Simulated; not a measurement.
The cell below belongs to a search over invented structures; it isn't taken from experiment.

Input and command of a plane-wave DFT calculation:

```yaml
crystal:
  lattice:
    - [5.7301182606, 3.3082853203, 2.0826849325]
    - [-5.7301182606, 3.3082853203, 2.0826849325]
    - [0.0, -6.6165706405, 2.0826849325]
  atoms:
    - { symbol: H, position: [0.5, 0.5, 0.5] }
    - { symbol: W, position: [0.0, 0.0, 0.0] }
    - { symbol: Cl, position: [0.6810208718, 0.9548955467, 0.6810208718] }
    - { symbol: Cl, position: [0.9548955467, 0.6810208718, 0.6810208718] }
    - { symbol: Cl, position: [0.3189791282, 0.3189791282, 0.0451044533] }
    - { symbol: Cl, position: [0.0451044533, 0.3189791282, 0.3189791282] }
    - { symbol: Cl, position: [0.3189791282, 0.0451044533, 0.3189791282] }
    - { symbol: Cl, position: [0.6810208718, 0.6810208718, 0.9548955467] }
basis:
  ecutwfc: 420
kpoints:
  mp_grid: { grid: [3, 3, 3] }
hamiltonian:
  xc: pbe
scf:
  occupations: { method: gaussian, width: 0.1 }
  lower_state_search: "off"
output:
  forces: true
  stress: true
  eigenvalues: true
  populations: true
magnetization:
  spin_polarized: true
relax:
  adjacent_minimum: "off"
  f_tol: 0.04
  max_steps: 70
  cell: { stress_tol: 0.4 }
```

```bash
dft run input.yaml --threads 1 --pin off --max-ram 2560MiB --backend cpu --events-out ev --progress --plain --runs-dir out
```

Processor: Intel(R) Xeon(R) Platinum 8259CL CPU @ 2.50GHz (Skylake/Cascade Lake), 1 thread, on a host shared with other jobs.

Task: Estimate time, memory and problem size.

Result: About 63 s, peak memory 0.66 GiB. It solves 39 bands at 6 k points (after reduction by symmetry) with about 6147 plane waves (on the last cell), in 62 SCF iterations over 8 ionic steps.
